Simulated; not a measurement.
Band table of Zr₂Cu

```
Zr Cu
1.0
    -1.61537    1.61537    5.60289
     1.61537   -1.61537    5.60289
     1.61537    1.61537   -5.60289
Zr Cu
2 1
Direct
  0.34583 0.34583 0.00000
  0.65417 0.65417 0.00000
  0.00000 0.00000 0.00000
```

The cell comes from a relaxation on PAW files under the same functional, begun from a database entry that needn't be the ground state.

All numbers are PBE results (scalar-relativistic) from the program, with a Γ-centred 16×16×16 k mesh, Fermi–Dirac smearing of 0.05 eV, no spin polarisation. Methods: LAPW: all electrons, basis error target 0.5 meV/atom.

Path points, in fractions of the reciprocal vectors: Γ (0.000, 0.000, 0.000), X (0.000, 0.000, 0.500), P (0.250, 0.250, 0.250), N (0.000, 0.500, 0.000), M (0.500, 0.500, -0.500), S (0.271, 0.729, -0.271), S0 (-0.271, 0.271, 0.271). The distance column jumps between branches of the path. Levels in eV from the Fermi level; bands 29 to 43, counted from the lowest band of the run. The gap is zero, the pressure 0.01 GPa.

```
# k(1/Å) point b29 b30 b31 b32 b33 b34 b35 b36 b37 b38 b39 b40 b41 b42 b43
0.000 Γ -6.74 -3.77 -3.68 -3.13 -3.08 -3.08 -2.97 -1.72 -0.41 0.34 1.89 1.89 2.07 2.67 2.67
0.196 - -6.55 -3.74 -3.62 -3.21 -3.11 -3.00 -2.81 -1.58 -0.53 0.36 1.54 1.64 1.80 2.64 2.77
0.393 - -6.02 -3.64 -3.49 -3.26 -3.19 -3.10 -2.27 -1.22 -0.85 0.38 1.19 1.25 1.60 2.20 2.64
0.589 - -5.25 -3.48 -3.35 -3.32 -3.27 -3.25 -1.62 -1.15 -0.82 0.25 1.05 1.05 1.54 1.54 2.83
0.786 - -4.49 -3.43 -3.40 -3.36 -3.27 -3.22 -1.41 -1.19 -0.62 -0.07 0.46 1.33 1.58 1.95 2.94
0.982 - -4.10 -3.55 -3.47 -3.44 -3.02 -2.99 -1.80 -1.24 -0.63 -0.51 0.32 1.76 2.17 2.87 3.44
1.179 - -4.07 -3.62 -3.50 -3.47 -2.78 -2.60 -2.27 -1.65 -0.91 -0.70 0.97 1.79 3.03 4.06 4.12
1.375 X -4.10 -3.63 -3.52 -3.45 -2.66 -2.47 -2.27 -2.03 -1.08 -0.73 1.55 1.61 3.44 4.26 5.05
1.415 - -4.10 -3.64 -3.52 -3.45 -2.66 -2.47 -2.27 -2.03 -1.15 -0.65 1.57 1.57 3.48 4.17 5.13
1.455 - -4.08 -3.66 -3.52 -3.46 -2.66 -2.47 -2.24 -2.03 -1.28 -0.49 1.47 1.61 3.60 3.98 5.31
1.495 - -4.06 -3.69 -3.52 -3.46 -2.66 -2.46 -2.20 -2.03 -1.42 -0.31 1.31 1.68 3.75 3.76 5.36
1.535 - -4.03 -3.73 -3.51 -3.47 -2.66 -2.46 -2.15 -2.03 -1.55 -0.12 1.13 1.76 3.54 3.96 5.30
1.575 - -4.00 -3.78 -3.51 -3.48 -2.66 -2.45 -2.08 -2.02 -1.68 0.09 0.93 1.85 3.35 4.18 5.10
1.615 - -3.96 -3.82 -3.50 -3.48 -2.66 -2.45 -2.02 -2.00 -1.80 0.30 0.72 1.92 3.22 4.41 4.88
1.656 P -3.94 -3.84 -3.49 -3.49 -2.66 -2.45 -2.02 -1.90 -1.90 0.51 0.51 1.95 3.17 4.64 4.64
1.794 - -3.90 -3.82 -3.49 -3.48 -2.76 -2.40 -2.21 -1.82 -1.70 0.26 0.51 2.01 3.27 4.11 4.31
1.933 - -3.82 -3.77 -3.47 -3.44 -3.04 -2.31 -2.27 -1.56 -1.49 -0.28 0.53 1.96 3.08 3.60 3.72
2.072 - -3.76 -3.70 -3.49 -3.38 -3.31 -2.32 -2.12 -1.32 -1.19 -0.81 0.53 1.62 2.28 3.20 3.73
2.211 - -3.93 -3.60 -3.56 -3.31 -3.31 -2.31 -2.20 -1.19 -1.04 -0.67 0.47 1.16 1.74 2.71 3.78
2.350 - -4.18 -3.62 -3.48 -3.26 -3.22 -2.56 -2.28 -1.13 -0.84 -0.15 0.43 0.80 1.46 2.22 3.81
2.489 - -4.35 -3.69 -3.36 -3.21 -3.15 -2.91 -2.26 -1.14 -0.61 0.28 0.57 0.72 1.23 1.76 3.88
2.628 N -4.41 -3.72 -3.28 -3.16 -3.13 -3.11 -2.26 -1.16 -0.53 0.40 0.74 0.87 1.05 1.49 3.89
2.773 - -4.46 -3.75 -3.37 -3.26 -3.16 -3.08 -2.12 -1.27 -0.40 0.36 0.72 0.95 1.11 1.50 3.77
2.917 - -4.76 -3.81 -3.52 -3.22 -3.15 -3.14 -1.97 -1.37 -0.42 0.40 0.80 0.98 1.27 1.52 3.72
3.062 - -5.31 -3.78 -3.51 -3.27 -3.16 -3.12 -2.05 -1.29 -0.72 0.57 0.90 0.96 1.48 1.61 3.77
3.206 - -5.88 -3.75 -3.44 -3.41 -3.10 -3.09 -2.32 -1.16 -0.97 0.62 1.00 1.09 1.62 1.88 3.88
3.351 - -6.34 -3.75 -3.56 -3.31 -3.08 -3.03 -2.65 -1.43 -0.72 0.46 1.30 1.39 1.74 2.21 3.63
3.495 - -6.64 -3.76 -3.65 -3.21 -3.08 -2.99 -2.93 -1.64 -0.49 0.36 1.68 1.76 1.85 2.52 3.10
3.640 Γ -6.74 -3.77 -3.68 -3.13 -3.08 -3.08 -2.97 -1.72 -0.41 0.34 1.89 1.89 2.07 2.67 2.67
3.720 - -6.71 -3.78 -3.69 -3.18 -3.08 -3.08 -2.97 -1.70 -0.45 0.33 1.79 1.79 2.10 2.80 2.80
3.800 - -6.62 -3.79 -3.72 -3.32 -3.08 -3.08 -2.97 -1.66 -0.54 0.31 1.60 1.60 2.19 3.10 3.10
3.880 - -6.47 -3.82 -3.78 -3.54 -3.08 -3.08 -2.97 -1.59 -0.66 0.27 1.40 1.40 2.34 3.41 3.46
3.960 - -6.28 -3.87 -3.84 -3.78 -3.08 -3.08 -2.97 -1.51 -0.77 0.23 1.24 1.24 2.51 3.40 3.83
4.040 - -6.06 -4.13 -3.87 -3.85 -3.08 -3.08 -2.97 -1.44 -0.85 0.19 1.12 1.12 2.68 3.39 4.17
4.121 - -5.86 -4.39 -3.89 -3.88 -3.08 -3.08 -2.97 -1.38 -0.89 0.16 1.05 1.05 2.80 3.38 4.43
4.201 M -5.77 -4.50 -3.90 -3.89 -3.08 -3.08 -2.97 -1.37 -0.91 0.15 1.03 1.03 2.84 3.38 4.53
4.328 - -5.72 -4.43 -3.87 -3.86 -3.08 -3.06 -2.99 -1.34 -0.89 0.21 0.98 1.07 2.69 3.26 4.29
4.455 - -5.57 -4.26 -3.82 -3.76 -3.09 -3.03 -3.01 -1.26 -0.85 0.38 0.85 1.20 2.28 2.98 3.80
4.583 - -5.35 -4.06 -3.73 -3.62 -3.11 -3.09 -2.84 -1.13 -0.76 0.58 0.63 1.38 1.79 2.63 3.27
4.710 - -5.10 -3.92 -3.61 -3.47 -3.16 -3.13 -2.51 -1.01 -0.66 0.34 0.67 1.44 1.52 2.29 2.89
4.838 - -4.86 -3.86 -3.44 -3.32 -3.22 -3.15 -2.09 -0.97 -0.63 0.12 0.54 1.31 1.46 1.99 2.84
4.965 - -4.65 -3.82 -3.26 -3.23 -3.20 -3.17 -1.70 -1.34 -0.53 0.18 0.40 1.17 1.27 1.76 3.06
5.092 S -4.48 -3.78 -3.27 -3.18 -3.17 -3.00 -1.93 -1.47 -0.33 0.36 0.39 1.00 1.10 1.60 3.39
5.676 S0 -4.48 -3.78 -3.27 -3.18 -3.17 -3.00 -1.93 -1.47 -0.33 0.36 0.39 1.00 1.10 1.60 3.39
5.826 - -4.37 -3.72 -3.39 -3.27 -3.16 -2.96 -2.25 -1.41 -0.02 0.14 0.69 0.97 1.01 1.50 3.77
5.977 - -4.56 -3.74 -3.64 -3.23 -3.14 -3.06 -2.03 -1.49 -0.25 0.30 0.93 0.98 1.08 1.51 4.04
6.127 - -5.17 -3.77 -3.54 -3.19 -3.17 -3.12 -1.71 -1.66 -0.65 0.62 0.91 0.97 1.30 1.59 4.01
6.278 - -5.80 -3.75 -3.43 -3.36 -3.10 -3.10 -2.11 -1.22 -1.04 0.76 0.93 0.99 1.64 1.70 4.06
6.428 - -6.31 -3.74 -3.53 -3.32 -3.08 -3.04 -2.55 -1.39 -0.78 0.51 1.26 1.30 1.80 2.06 3.77
6.579 - -6.63 -3.75 -3.64 -3.21 -3.08 -2.99 -2.90 -1.63 -0.49 0.37 1.69 1.69 1.87 2.46 3.14
6.729 Γ -6.74 -3.77 -3.68 -3.13 -3.08 -3.08 -2.97 -1.72 -0.41 0.34 1.89 1.89 2.07 2.67 2.67
```

Cost: the run behind this (3 atoms in its input) needed 4.3 min of wall time on one thread of Arm Neoverse V2, with a peak memory of 1.9 GiB. Launch command: `dft run input.yaml --threads 1 --pin off --max-ram 3072MiB --backend cpu --events-out ev --progress --plain --runs-dir out`. The host was shared with other jobs. The program was a development build.
